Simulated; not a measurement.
**Calculated with an electronic-structure code: LaP, single run**

The command:

```bash
dft run input.yaml --threads 1 --pin off --max-ram 2560MiB --backend cpu --events-out ev --progress --plain --runs-dir out
```

The input file (plane waves):

```yaml
crystal:
  lattice:
    - [0.0, 2.974398, 2.974398]
    - [2.974398, 0.0, 2.974398]
    - [2.974398, 2.974398, 0.0]
  atoms:
    - { symbol: La, position: [0.5, 0.5, 0.5] }
    - { symbol: P, position: [0.0, 0.0, 0.0] }
  symmetry: { tolerance: 0.0003 }
kpoints:
  mp_grid: { grid: [2, 2, 2], shift: [0, 0, 0] }
magnetization:
  spin_polarized: false
scf:
  occupations: { method: fermi_dirac }
hamiltonian:
  pseudopotentials: { kind: paw }
  xc: rpbe
basis:
  ecutwfc: 500
output:
  forces: true
  stress: true
  eigenvalues: true
```

Origin of the cell: a known structure type with other elements, at an estimated volume, so it need not be a known compound.

The smearing width isn't typed, so it takes its default of 0.1 eV.

Output (shortened):

```
Pseudopotentials: kind: paw
Pseudopotential: La, paw, valence charge 11, recommended cutoff 420 eV (normal), La.paw
Pseudopotential: P, paw, valence charge 5, recommended cutoff 420 eV (normal), P.paw
Functional definition: RPBE
  exchange = rpbe_x(kappa = kappa, mu = beta*pi^2/3)
  correlation = pbe_c(beta = beta)
Crystal: 2 atoms, lattice volume = 52.629 Å³
Basis set: ecut = 500 eV, 1363 PW (Γ), exchange–correlation on 64×64×64 points (8 copies of the dense FFT grid, shifted against one another)
Bands: 12, of which v1, the nominal top of the filled ones, is band 8 counted from 1 (7 counted from 0)
Symmetry: 48 space group operations
Space group: Fm-3m (ITA 225), of the structure as read, at distance tolerance 1.1e-3 Å
k-points: 3 of 8
[… 6 lines left out …]
Initial density: superposition of atomic densities (neutral atoms: chi_scale 0, normalization atom), corrected by the library's trained network
Functional: x = rpbe, c = pbe(β = 0.066725)
SCF iter   1: F=—  HF=-7021.078027 eV  Δρ=6.32e-3  dr2=3.85e-2
SCF iter   2: F=—  HF=-7021.070298 eV  Δρ=2.47e-3  dr2=3.73e-3
SCF iter   3: F=—  HF=-7021.070455 eV  Δρ=1.04e-3  dr2=4.66e-4
SCF iter   4: F=—  HF=-7021.070709 eV  Δρ=2.00e-4  dr2=2.63e-5
SCF iter   5: F=—  HF=-7021.070722 eV  Δρ=5.07e-5  dr2=1.69e-6
SCF iter   6: F=-7021.070723 eV  HF=-7021.070723 eV  Δρ=1.12e-5  dr2=8.42e-8
SCF 1 converged in 6 iterations: F = -7021.070723 eV  dr2 = 8.42e-8
SCF converged after 6 iterations
Free energy (F): -7021.070723 eV
Harris-Foulkes:  -7021.070723 eV  (|F-HF|=2.57e-8)
Internal energy: -7020.918592 eV  (E = F + TS)
E sigma→0 (E₀):  -7020.994658 eV
Entropy (-TS):   -0.152132 eV (-76.066 meV/atom)
[… 15 lines left out …]
  Σ components = -7021.070723   (vs F -7021.070723, Δ=0.00e0)
--- Forces (eV/Å), atoms counted from 1 ---
  atom   1  La    -0.000000    -0.000000    -0.000000
  atom   2  P     -0.000000    -0.000000     0.000000
  max |Σ_I F_I| component: 0.0 eV/Å
--- Stress (GPa, compression-positive) ---
        5.292370      -0.000000      -0.000000
       -0.000000       5.292370       0.000000
        0.000000       0.000000       5.292370
  P = ⅓ Tr σ = 5.2924 GPa (52.924 kbar)
```

Caveats: forces of this functional can be a tenth off on datasets made under PBE; no spin-orbit coupling, though heavy elements are present; settings drawn outside the advised range, so the result may not be the system's; the k mesh is coarse if the cell is a metal.

Cost: the run behind this (2 atoms in its input) took 0.46 s on one thread of Intel Xeon 6975P-C (Granite Rapids). The host was shared with other jobs. The program was a development build.
